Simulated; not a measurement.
The calculation used DFT PBE, scalar-relativistic, plane waves, PAW. Cutoff 420 eV, Γ-centred meshes of about 0.25 Å⁻¹ or finer for metals and 0.3 Å⁻¹ for insulators (2π included), Gaussian smearing. Collinear spin where magnetic atoms keep a moment.

A search over trial structures of VGa₂S₄ gave this relaxed cell. It has ferromagnetic moments up to 2.2 μB.

```cif
data_structure
_symmetry_space_group_name_H-M 'P-3m1'
_symmetry_Int_Tables_number 164
_cell_length_a 3.7242
_cell_length_b 3.7242
_cell_length_c 12.9999
_cell_angle_alpha 90.000
_cell_angle_beta 90.000
_cell_angle_gamma 120.000
_cell_volume 156.15
loop_
_atom_site_label
_atom_site_type_symbol
_atom_site_symmetry_multiplicity
_atom_site_Wyckoff_symbol
_atom_site_fract_x
_atom_site_fract_y
_atom_site_fract_z
_atom_site_occupancy
V1 V 1 a 0.00000 0.00000 0.00000 1
Ga1 Ga 2 d 0.33333 0.66667 0.26794 1
S1 S 2 d 0.66667 0.33333 0.34452 1
S2 S 2 d 0.33333 0.66667 0.09449 1
```

Q: Is this structure dynamically stable?

A: As far as tested, yes. The phonons on a 2×2×1 q mesh of the computed 7-atom cell show no imaginary mode. (Phonon run: 12×12×4 k mesh, Gaussian smearing of 0.10 eV.) The optical modes at Γ run from 42 to 389 cm⁻¹. Around V lie 6 S at 2.48 Å; around Ga lie 4 S at 2.25–2.37 Å; around S on its first site lie 3 Ga at 2.37 Å; S on its second site has 1 Ga at 2.25 Å and 3 V at 2.48 Å. The phonon run warned that its eigensolver hadn't fully converged.

Weakly bound directions are ill-defined at this level, which has no dispersion term. No Hubbard U is applied to the 3d shell of V. Another magnetic order may lie lower. Phonons of metals hang on the k mesh and the smearing.

Wall time of the runs, where recorded: PBE cell relaxation (7 atoms), 5.8 min on one thread; PBE phonon run, 12 min on 3 threads. They ran on Intel Xeon 6975P-C (Granite Rapids). Launch command of the longer: `dft run input.yaml --threads 3 --pin off --max-ram 7680MiB --backend cpu --events-out ev --progress --plain --runs-dir out`. This isn't a like-for-like benchmark. The hosts were shared, and the program was a development build.
